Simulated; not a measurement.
Input

```yaml
crystal:
  lattice:
    - [14.0, 0.0, 0.0]
    - [0.0, 14.4, 0.0]
    - [0.0, 0.0, 14.8]
  atoms:
    - { symbol: "Y", position: [0.5, 0.5, 0.5], spin: 3.0 }
  symmetry: { detect: false, time_reversal: true }
hamiltonian:
  xc: rpbe
  pseudopotentials:
    kind: paw
    paw:
      "Y": "pseudopotentials/Y.paw"
basis:
  ecutwfc: 420
  fft_grid_basis: typed
kpoints:
  mp_grid: { grid: [1, 1, 1], shift: [0, 0, 0] }
magnetization:
  spin_polarized: true
scf:
  occupations: { method: fermi_dirac, width: 0.01 }
```

and its output:

```
Warning: where an SCF of this run starts from atoms to list the orders of its open shells, Y (site 0, from 0) starts with 1.00 μB on its 4d shell, in the place of the 3.00 μB that the deck gives it: its open shells can hold no more by Hund's first rule. To start from spheres of the given moment, type scf.initial_density.shell_occupations: []
Engine: dft, x86_64-unknown-linux-gnu
Pseudopotentials: kind: paw
Pseudopotential: Y, paw, valence charge 11, recommended cutoff 420 eV (normal) 
Functional definition: RPBE
  parameter kappa = 0.804
  parameter beta = 0.06672455060314922
  exchange = rpbe_x(kappa = kappa, mu = beta*pi^2/3)
  correlation = pbe_c(beta = beta)
Crystal: 1 atoms, lattice volume = 2983.680 Å³
Basis set: ecut = 420 eV, 58327 PW (Γ)
Bands: 11, of which v1, the nominal top of the filled ones, is band 6 counted from 1 (5 counted from 0)
Symmetry: 1 space group operations
k-points: 1
Non-local potential: Y, projectors of the file, l = 0: 3, l = 1: 2, l = 2: 2, l = 3: 1
PAW form: soft (Blöchl's): semilocal exchange-correlation on the pseudo side does not see the compensation charge
PAW frozen core: Y, regenerated for the run's functional, and the local potential with it (the file was generated under x = pbe(κ = 0.804, μ = 0.2195149727645171), c = pbe(β = 0.06672455060314922))
PAW one-centre angular grid: Y, 590 points (default); XC on 64 Gauss nodes
Initial density: superposition of atomic densities (neutral atoms: chi_scale 0, normalization atom)
Starting moments: Σ|m| = 3 μB on 1 of 1 site
Initial wavefunctions: pseudopotential atomic-orbital guess
Functional: x = rpbe, c = pbe(β = 0.06672455060314922)
iter 1 solved again at ethr=6.10e-4 eV; its pass at ethr=3.10e-3 eV (dr2=6.71e-2 eV) is discarded
SCF iter   1: F=—  HF=-3851.377362 eV  |F-HF|=—  |Δ(HF+E_count)|=         —  Δρ=2.33e-3 (↑2.33e-3 ↓1.30e-4)  dr2=6.71e-2  dr2_m=3.74e-2  M=1.000 μB ∫|m|=1.005 μB  β_m=0.30  ethr=6.10e-4  ⟨swp⟩=1.0  Hψ=185  notcnv=0
Mixer restart at iter 1: flushing history
spin=Collinear: Resta preconditioning applied to the charge; magnetization (m = ρ↑ − ρ↓) channel mixes plain (no charge-response kernel on spin).
SCF iter   2: F=—  HF=-3851.427835 eV  |F-HF|=—  |Δ(HF+E_count)|=   5.05e-2  Δρ=1.71e-3 (↑1.71e-3 ↓1.00e-4)  dr2=3.56e-2  dr2_m=2.06e-2  M=1.000 μB ∫|m|=1.007 μB  β_m=0.65  ethr=6.10e-4  ⟨swp⟩=2.0  Hψ=26  notcnv=0
SCF iter   3: F=—  HF=-3851.575846 eV  |F-HF|=—  |Δ(HF+E_count)|=         —  Δρ=3.07e-3 (↑3.07e-3 ↓6.34e-5)  dr2=2.38e-1  dr2_m=6.45e-2  M=1.000 μB ∫|m|=1.032 μB  β_m=1.00  ethr=3.24e-4  ⟨swp⟩=2.5  Hψ=44  notcnv=0  κ⁻¹=1.0e0(r=1)
SCF iter   4: F=—  HF=-3851.594796 eV  |F-HF|=—  |Δ(HF+E_count)|=   1.90e-2  Δρ=7.77e-4 (↑3.39e-4 ↓7.77e-4)  dr2=5.18e-2  dr2_m=3.63e-3  M=1.000 μB ∫|m|=1.186 μB  β_m=0.65  ethr=4.55e-4  ⟨swp⟩=4.5  Hψ=93  notcnv=0  defer=1
SCF iter   5: F=—  HF=-3851.611110 eV  |F-HF|=—  |Δ(HF+E_count)|=   1.63e-2  Δρ=3.96e-4 (↑2.64e-4 ↓3.96e-4)  dr2=2.43e-3  dr2_m=2.84e-3  M=1.000 μB ∫|m|=1.307 μB  β_m=0.76  ethr=4.55e-4  ⟨swp⟩=2.5  Hψ=38  notcnv=0  defer=2
SCF iter   6: F=—  HF=-3851.637516 eV  |F-HF|=—  |Δ(HF+E_count)|=   2.64e-2  Δρ=3.04e-4 (↑2.17e-4 ↓3.04e-4)  dr2=1.37e-3  dr2_m=1.70e-3  M=1.000 μB ∫|m|=1.444 μB  β_m=0.71  ethr=2.21e-5  ⟨swp⟩=5.5  Hψ=72  notcnv=0  defer=2
SCF iter   7: F=—  HF=-3851.668851 eV  |F-HF|=—  |Δ(HF+E_count)|=   3.13e-2  Δρ=7.41e-5 (↑7.41e-5 ↓7.32e-5)  dr2=2.87e-4  dr2_m=5.18e-5  M=1.000 μB ∫|m|=1.693 μB  β_m=0.86  ethr=1.25e-5  ⟨swp⟩=4.0  Hψ=63  notcnv=0  defer=2
SCF iter   8: F=—  HF=-3851.669841 eV  |F-HF|=—  |Δ(HF+E_count)|=   9.89e-4  Δρ=3.00e-5 (↑1.94e-5 ↓3.00e-5)  dr2=1.02e-4  dr2_m=5.10e-6  M=1.000 μB ∫|m|=1.720 μB  β_m=0.82  ethr=2.61e-6  ⟨swp⟩=2.0  Hψ=42  notcnv=0  defer=2
SCF iter   9: F=—  HF=-3851.669926 eV  |F-HF|=—  |Δ(HF+E_count)|=   8.48e-5  Δρ=1.84e-5 (↑1.41e-5 ↓1.84e-5)  dr2=2.31e-5  dr2_m=5.71e-6  M=1.000 μB ∫|m|=1.724 μB  β_m=0.67  ethr=9.23e-7  ⟨swp⟩=2.0  Hψ=35  notcnv=0  defer=2
SCF iter  10: F=—  HF=-3851.669970 eV  |F-HF|=—  |Δ(HF+E_count)|=   4.45e-5  Δρ=3.21e-6 (↑2.95e-6 ↓3.21e-6)  dr2=5.19e-7  dr2_m=1.82e-7  M=1.000 μB ∫|m|=1.732 μB  β_m=0.75  ethr=2.10e-7  ⟨swp⟩=2.0  Hψ=35  notcnv=0  defer=2
SCF iter  11: F=—  HF=-3851.669969 eV  |F-HF|=—  |Δ(HF+E_count)|=   6.11e-7  Δρ=2.49e-6 (↑2.49e-6 ↓2.24e-6)  dr2=5.81e-8  dr2_m=1.46e-7  M=1.000 μB ∫|m|=1.734 μB  β_m=0.68  ethr=4.71e-9  ⟨swp⟩=3.0  Hψ=35  notcnv=0  defer=2
SCF iter  12: F=—  HF=-3851.669971 eV  |F-HF|=—  |Δ(HF+E_count)|=   1.63e-6  Δρ=2.69e-7 (↑2.69e-7 ↓1.89e-7)  dr2=2.10e-9  dr2_m=1.02e-9  M=1.000 μB ∫|m|=1.732 μB  β_m=0.76  ethr=5.28e-10  ⟨swp⟩=3.5  Hψ=40  notcnv=0  defer=2
SCF iter  13: F=-3851.669971 eV  HF=-3851.669971 eV  |F-HF|=1.90e-10  |Δ(HF+E_count)|=   1.47e-8  Δρ=6.93e-8 (↑6.93e-8 ↓4.23e-8)  dr2=4.81e-10  dr2_m=4.68e-11  M=1.000 μB ∫|m|=1.732 μB  ethr=1.91e-11  ⟨swp⟩=1.0  Hψ=68  notcnv=0
SCF 1 converged in 13 iterations: F = -3851.669971 eV  dr2 = 4.81e-10
iteration 13: the least curvature of the free energy that was read at this close is 0.001 (0.106 in the run's own bands): near zero (its residual is 0.006), and the free energy falls along no way that was tried (none was if the reading's last walks met no value under 0.05)
SCF converged after 13 iterations
Magnetization: 1.0000 μB (6.0000 up, 5.0000 down)
Absolute magnetization: 1.7388 μB (∫|ρ↑−ρ↓|, with the PAW one-centre terms)
Spin contamination: 0.2919 ħ² per cell (⟨S²⟩ above its minimum at these occupations)
Per-site moments (μB) at R_I (Å): [(0.9999207969213167, 5.775)]
Free energy (F): -3851.669971 eV
Harris-Foulkes:  -3851.669971 eV  (|F-HF|=1.90e-10)
Internal energy: -3851.669971 eV  (E = F + TS)
E sigma→0 (E₀):  -3851.669971 eV
Fermi energy:    -2.468726 eV
--- Per-component energies (eV) ---
  E_band       = -269.162552
  E_kinetic    = 300.078089
  E_local      = -1684.691412  (includes V_loc(G=0)·N_el)
  E_nonlocal   = 50.680362
  E_hartree    = 655.356275
  E_xc         = -169.667140
  E_vxc        = -193.202504  (∫ρ·V_xc dr)
  E_paw        = -2831.792474  (= ΣΔE_a)
  E_vpaw       = -52.739800  (= ΣTr[D̂ρ^β])
  E_aug_tail   = 0.000003  (compensation charges beyond the density's cutoff)
  E_ewald      = -171.561761
  E_core_change = -0.071913  (= ΣΔE_core)
  E_smearing   = -0.000000  (= −TS)
  E_closure    = 0.000000  (closes the sum)
  Σ components = -3851.669971   (vs F -3851.669971, Δ=0.00e0)
--- Band table (eV) ---
  k-point 0 ↑: bands = ["-47.5490", "-27.5791", "-27.4957", "-27.4957", "-3.8795", "-2.8304", "-2.1001", "-2.1001", "-1.9847", "-1.9522", "-1.3416"]
  k-point 0 ↓: bands = ["-47.2416", "-27.5757", "-26.9251", "-26.9251", "-3.6654", "-1.9881", "-1.9734", "-1.9734", "-1.5352", "-1.4319", "-1.0833"]
```

Launched by

```sh
dft run input.yaml --threads 4 --pin off --max-ram 8192MiB --backend cpu --events-out ev --progress --plain --runs-dir out
```

On 4 threads of AMD EPYC 9R45 96-Core Processor (Zen 5) (shared host) this took about 7.8 s of wall time and 28 s of CPU time, with 1.6 GiB at the peak.
